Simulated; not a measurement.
Input

```yaml
crystal:
  lattice:
    - [0.0, 2.5543710631, 2.5543710631]
    - [2.5543710631, 0.0, 2.5543710631]
    - [2.5543710631, 2.5543710631, 0.0]
  atoms:
    - { symbol: Mn, position: [1.0, 0.0, 0.0], spin: 3.708, spin_axis: [0, 0, 1] }
    - { symbol: Mn, position: [0.5, 0.5, 0.5], spin: -3.708, spin_axis: [0, 0, 1] }
hamiltonian:
  xc: r2scan
  pseudopotentials:
    kind: paw_fr
    paw:
      Mn: "pseudopotentials/Mn.paw"
basis:
  ecutwfc: 500
  fft_grid_basis: typed
kpoints:
  mp_grid: { grid: [11, 11, 11], shift: [0, 0, 0] }
magnetization:
  noncollinear: true
  spin_orbit: true
scf:
  occupations: { method: fermi_dirac, width: 0.05 }
```

Output

```
Engine: dft, x86_64-unknown-linux-gnu
Pseudopotentials: kind: paw_fr
Pseudopotential: Mn, paw_fr, valence charge 15, recommended cutoff 500 eV (meta_gga) 
Functional definition: r2SCAN
  parameter k0 = 0.174
  parameter k1 = 0.065
  parameter a1 = 4.9479
  exchange = r2scan_x(k0 = k0, k1 = k1, a1 = a1)
  correlation = r2scan_c
Crystal: 2 atoms, lattice volume = 33.334 Å³
Basis set: ecut = 500 eV, 869 PW (Γ), exchange–correlation on 108×108×108 points (64 copies of the dense FFT grid, shifted against one another)
Bands: 38, of which v1, the nominal top of the filled ones, is band 30 counted from 1 (29 counted from 0)
Symmetry: 16 space group operations + 16 with time reversal
Magnetic group: BNS 140.550 (UNI 1210), of the structure as read, at distance tolerance 3.2e-5 Å
k-points: 126 of 1331
Projection manifold: j_resolved (fully-relativistic pseudo-atomic orbitals)
Non-local potential: Mn, projectors of the file, l = 0: 3, l = 1: 4, l = 2: 6, l = 3: 2
PAW form: soft (Blöchl's): semilocal exchange-correlation on the pseudo side does not see the compensation charge
PAW frozen core: Mn, regenerated for the run's functional (the file was generated under x = pbe(κ = 0.804, μ = 0.2195149727645171), c = pbe(β = 0.06672455060314922))
PAW one-centre angular grid: Mn, 590 points (default); XC on 224 Gauss nodes
Initial density: superposition of atomic densities (chi_scale 0.1, normalization cell)
Starting moments: Σ|m| = 7.416 μB on 2 of 2 sites
Initial wavefunctions: pseudopotential atomic-orbital guess
Functional: x = r2scan, c = r2scan; τ floored in thin density (d = 2e-4 eV/Å³)
iter 1 solved again at ethr=6.76e-5 eV; its pass at ethr=3.10e-3 eV (dr2=2.03e-2 eV) is discarded
SCF iter   1: F=—  HF=-7803.320982 eV  |F-HF|=—  |Δ(HF+E_count)|=         —  Δρ=4.70e-2  dr2=2.00e-2  dr2_τ=3.43e-2  dr2_m=1.68e-1  ethr=6.76e-5  |M|=3.90e-15 ∫|m|=7.41e0 μB  |m|>n=0.0e0 m-floor=0.0e0 τ_xc=0.0e0  β_m=1.00  ⟨swp⟩=1.9  Hψ=30925  notcnv=0
spin=Noncollinear: Kerker preconditioning applied to the charge; magnetization (m_x, m_y, m_z) channels mix plain (no charge-response kernel on spin).
SCF iter   2: F=—  HF=-7803.921389 eV  |F-HF|=—  |Δ(HF+E_count)|=   6.00e-1  Δρ=1.45e-2  dr2=1.44e-2  dr2_τ=6.22e-4  dr2_m=1.60e-2  ethr=6.68e-5  |M|=3.47e-15 ∫|m|=7.68e0 μB  |m|>n=0.0e0 m-floor=0.0e0 τ_xc=3.9e-3  β_m=1.00  ⟨swp⟩=3.0  Hψ=10445  notcnv=0  κ⁻¹=1.0e0(r=1)
SCF iter   3: F=—  HF=-7804.152461 eV  |F-HF|=—  |Δ(HF+E_count)|=   2.31e-1  Δρ=4.27e-3  dr2=1.43e-3  dr2_τ=7.54e-5  dr2_m=1.39e-3  ethr=4.81e-5  |M|=1.49e-15 ∫|m|=7.75e0 μB  |m|>n=0.0e0 m-floor=0.0e0 τ_xc=3.2e-3  β_m=1.00  ⟨swp⟩=2.6  Hψ=10778  notcnv=0  defer=20  κ⁻¹=1.6e-2(r=2)
SCF iter   4: F=—  HF=-7804.310999 eV  |F-HF|=—  |Δ(HF+E_count)|=   1.59e-1  Δρ=2.36e-3  dr2=3.66e-4  dr2_τ=2.34e-5  dr2_m=4.26e-4  ethr=4.78e-6  |M|=3.90e-15 ∫|m|=7.78e0 μB  |m|>n=0.0e0 m-floor=0.0e0 τ_xc=2.8e-3  β_m=1.00  ⟨swp⟩=2.0  Hψ=9534  notcnv=0  defer=20  κ⁻¹=3.9e-3(r=3)
SCF iter   5: F=—  HF=-7804.396673 eV  |F-HF|=—  |Δ(HF+E_count)|=   8.57e-2  Δρ=1.60e-3  dr2=9.66e-5  dr2_τ=1.52e-5  dr2_m=1.95e-4  ethr=1.22e-6  |M|=3.13e-15 ∫|m|=7.81e0 μB  |m|>n=0.0e0 m-floor=0.0e0 τ_xc=2.5e-3  β_m=1.00  ⟨swp⟩=2.0  Hψ=9024  notcnv=0  defer=20  κ⁻¹=1.9e-4(r=4)
SCF iter   6: F=—  HF=-7804.443254 eV  |F-HF|=—  |Δ(HF+E_count)|=   4.66e-2  Δρ=1.53e-3  dr2=6.27e-6  dr2_τ=5.74e-6  dr2_m=1.78e-4  ethr=3.22e-7  |M|=3.73e-15 ∫|m|=7.83e0 μB  |m|>n=0.0e0 m-floor=0.0e0 τ_xc=2.3e-3  β_m=0.30  ⟨swp⟩=2.0  Hψ=9584  notcnv=0  defer=20
Mixer restart at iter 6: flushing history
spin-set hold released at iteration 6 (site moments contracting): the magnetisation degrees of freedom join the quasi-Newton model from the next iteration; the mixer history was flushed
SCF iter   7: F=—  HF=-7804.469452 eV  |F-HF|=—  |Δ(HF+E_count)|=   2.62e-2  Δρ=2.00e-3  dr2=6.92e-6  dr2_τ=7.82e-6  dr2_m=3.06e-4  ethr=2.09e-8  |M|=2.09e-15 ∫|m|=7.84e0 μB  |m|>n=0.0e0 m-floor=0.0e0 τ_xc=2.2e-3  β_m=0.30  ⟨swp⟩=3.0  Hψ=11114  notcnv=0  defer=20  κ⁻¹=1.0e0(r=1)
SCF iter   8: F=—  HF=-7804.417211 eV  |F-HF|=—  |Δ(HF+E_count)|=   5.22e-2  Δρ=1.60e-3  dr2=1.11e-5  dr2_τ=7.18e-6  dr2_m=1.96e-4  ethr=2.09e-8  |M|=3.51e-15 ∫|m|=7.81e0 μB  |m|>n=0.0e0 m-floor=0.0e0 τ_xc=2.4e-3  β_m=0.30  ⟨swp⟩=3.0  Hψ=13362  notcnv=0  defer=20  κ⁻¹=4.2e-2(r=2)
SCF iter   9: F=—  HF=-7804.423485 eV  |F-HF|=—  |Δ(HF+E_count)|=   6.27e-3  Δρ=1.56e-3  dr2=9.71e-6  dr2_τ=6.52e-6  dr2_m=1.86e-4  ethr=2.09e-8  |M|=2.60e-15 ∫|m|=7.82e0 μB  |m|>n=0.0e0 m-floor=0.0e0 τ_xc=2.4e-3  β_m=0.30  ⟨swp⟩=2.0  Hψ=8712  notcnv=0  defer=20  κ⁻¹=1.0e-3(r=3)
SCF iter  10: F=—  HF=-7804.471255 eV  |F-HF|=—  |Δ(HF+E_count)|=   4.78e-2  Δρ=7.13e-4  dr2=2.25e-6  dr2_τ=1.19e-6  dr2_m=3.89e-5  ethr=2.09e-8  |M|=3.83e-15 ∫|m|=7.85e0 μB  |m|>n=0.0e0 m-floor=0.0e0 τ_xc=2.2e-3  β_m=0.30  ⟨swp⟩=3.0  Hψ=13410  notcnv=0  defer=20  κ⁻¹=6.6e-5(r=4)
SCF iter  11: F=—  HF=-7804.491785 eV  |F-HF|=—  |Δ(HF+E_count)|=   2.05e-2  Δρ=3.00e-4  dr2=1.20e-6  dr2_τ=2.53e-7  dr2_m=6.89e-6  ethr=7.51e-9  |M|=2.07e-15 ∫|m|=7.87e0 μB  |m|>n=0.0e0 m-floor=0.0e0 τ_xc=2.1e-3  β_m=0.30  ⟨swp⟩=3.0  Hψ=13229  notcnv=0  defer=20  κ⁻¹=1.9e-5(r=5)
SCF iter  12: F=—  HF=-7804.495405 eV  |F-HF|=—  |Δ(HF+E_count)|=   3.62e-3  Δρ=1.43e-4  dr2=4.85e-7  dr2_τ=1.06e-7  dr2_m=1.56e-6  ethr=4.01e-9  |M|=2.00e-15 ∫|m|=7.88e0 μB  |m|>n=0.0e0 m-floor=0.0e0 τ_xc=2.0e-3  β_m=0.30  ⟨swp⟩=3.0  Hψ=12426  notcnv=0  defer=20  κ⁻¹=9.6e-6(r=6)
SCF iter  13: F=—  HF=-7804.495882 eV  |F-HF|=—  |Δ(HF+E_count)|=   4.77e-4  Δρ=9.48e-5  dr2=2.38e-7  dr2_τ=5.87e-8  dr2_m=6.86e-7  ethr=1.62e-9  |M|=3.06e-15 ∫|m|=7.89e0 μB  |m|>n=0.0e0 m-floor=0.0e0 τ_xc=2.0e-3  β_m=0.30  ⟨swp⟩=2.2  Hψ=8814  notcnv=0  defer=20  κ⁻¹=9.5e-6(r=7)
SCF iter  14: F=—  HF=-7804.496327 eV  |F-HF|=—  |Δ(HF+E_count)|=   4.45e-4  Δρ=1.03e-5  dr2=1.41e-8  dr2_τ=1.97e-9  dr2_m=8.19e-9  ethr=3.33e-10  |M|=4.45e-15 ∫|m|=7.89e0 μB  |m|>n=0.0e0 m-floor=0.0e0 τ_xc=2.0e-3  β_m=0.30  ⟨swp⟩=2.0  Hψ=18329  notcnv=0  κ⁻¹=3.4e-6(r=8)
SCF iter  15: F=—  HF=-7804.496345 eV  |F-HF|=—  |Δ(HF+E_count)|=   1.84e-5  Δρ=1.24e-5  dr2=3.44e-9  dr2_τ=1.54e-10  dr2_m=1.17e-8  ethr=4.71e-11  |M|=1.88e-15 ∫|m|=7.89e0 μB  |m|>n=0.0e0 m-floor=0.0e0 τ_xc=2.0e-3  β_m=0.30  ⟨swp⟩=4.0  Hψ=13586  notcnv=0  κ⁻¹=3.6e-6(r=8)
SCF iter  16: F=—  HF=-7804.496347 eV  |F-HF|=—  |Δ(HF+E_count)|=   1.30e-6  Δρ=3.47e-6  dr2=1.44e-9  dr2_τ=1.60e-10  dr2_m=9.21e-10  ethr=1.15e-11  |M|=2.89e-15 ∫|m|=7.89e0 μB  |m|>n=0.0e0 m-floor=0.0e0 τ_xc=2.0e-3  β_m=0.30  ⟨swp⟩=4.0  Hψ=15658  notcnv=0  κ⁻¹=5.6e-7(r=8)
SCF iter  17: F=—  HF=-7804.496347 eV  |F-HF|=—  |Δ(HF+E_count)|=   3.88e-7  Δρ=3.39e-6  dr2=3.65e-10  dr2_τ=1.85e-11  dr2_m=8.79e-10  ethr=4.80e-12  |M|=2.67e-15 ∫|m|=7.89e0 μB  |m|>n=0.0e0 m-floor=0.0e0 τ_xc=2.0e-3  β_m=0.30  ⟨swp⟩=3.6  Hψ=12899  notcnv=0  κ⁻¹=1.9e-7(r=8)
SCF iter  18: F=-7804.496347 eV  HF=-7804.496347 eV  |F-HF|=2.78e-8  |Δ(HF+E_count)|=   2.62e-7  Δρ=7.72e-7  dr2=6.22e-12  dr2_τ=1.90e-12  dr2_m=4.55e-11  ethr=1.22e-12  |M|=3.85e-15 ∫|m|=7.89e0 μB  |m|>n=0.0e0 m-floor=0.0e0 τ_xc=2.0e-3  ⟨swp⟩=3.9  Hψ=13563  notcnv=0
SCF 1 converged in 18 iterations: F = -7804.496347 eV  dr2 = 6.22e-12
SCF converged after 18 iterations
Stability not checked: this state was not tested for a lower state beside it, because the mixer in use, unlike msr1, does not test its closes by its own steps (another_mixer; see scf.mixing.algorithm and scf.lower_state_search)
Magnetization: |M| = 0.0000 μB,  M = (-0.0000, -0.0000, +0.0000) μB
Absolute magnetization: 7.8905 μB (∫|m|, with the PAW one-centre terms)
  site 0: m = (-0.0000, -0.0000, +3.7146) μB, |m| = 3.7146 μB  (R = 1.05 Å)
  site 1: m = (+0.0000, +0.0000, -3.7146) μB, |m| = 3.7146 μB  (R = 1.05 Å)
Free energy (F): -7804.496347 eV
Harris-Foulkes:  -7804.496347 eV  (|F-HF|=2.78e-8)
Internal energy: -7804.477282 eV  (E = F + TS)
E sigma→0 (E₀):  -7804.486814 eV
Entropy (-TS):   -0.019066 eV (-9.533 meV/atom)
Fermi energy:    13.031464 eV
--- Per-component energies (eV) ---
  E_band       = -591.457803
  E_kinetic    = 599.763408
  E_local      = -4170.066796  (includes V_loc(G=0)·N_el)
  E_nonlocal   = 497.652815
  E_hartree    = 1707.793445
  E_xc         = -215.743947
  E_vxc        = -318.495826  (∫ρ·V_xc dr)
  E_paw        = -2624.531046  (= ΣΔE_a)
  E_vpaw       = -638.417697  (= ΣTr[D̂ρ^β])
  E_aug_tail   = -0.000009  (compensation charges beyond the density's cutoff)
  E_vtau       = 22.519330  (kinetic-family band-sum trace: ∫τ·v_τ [+ j·A + Jᵃ·Aᵃ] dr)
  E_ewald      = -3598.779223
  E_core_change = -0.565930  (= ΣΔE_core)
  E_smearing   = -0.019066  (= −TS)
  E_closure    = 0.000000  (closes the sum)
  Σ components = -7804.496347   (vs F -7804.496347, Δ=0.00e0)
```

Launched by

```sh
dft run input.yaml --threads 1 --pin off --max-ram 3584MiB --backend cpu --events-out ev --progress --plain --runs-dir out
```

On 1 thread of Intel(R) Xeon(R) Platinum 8259CL CPU @ 2.50GHz (Skylake/Cascade Lake) (shared host) this took about 270 s of wall time and 260 s of CPU time.
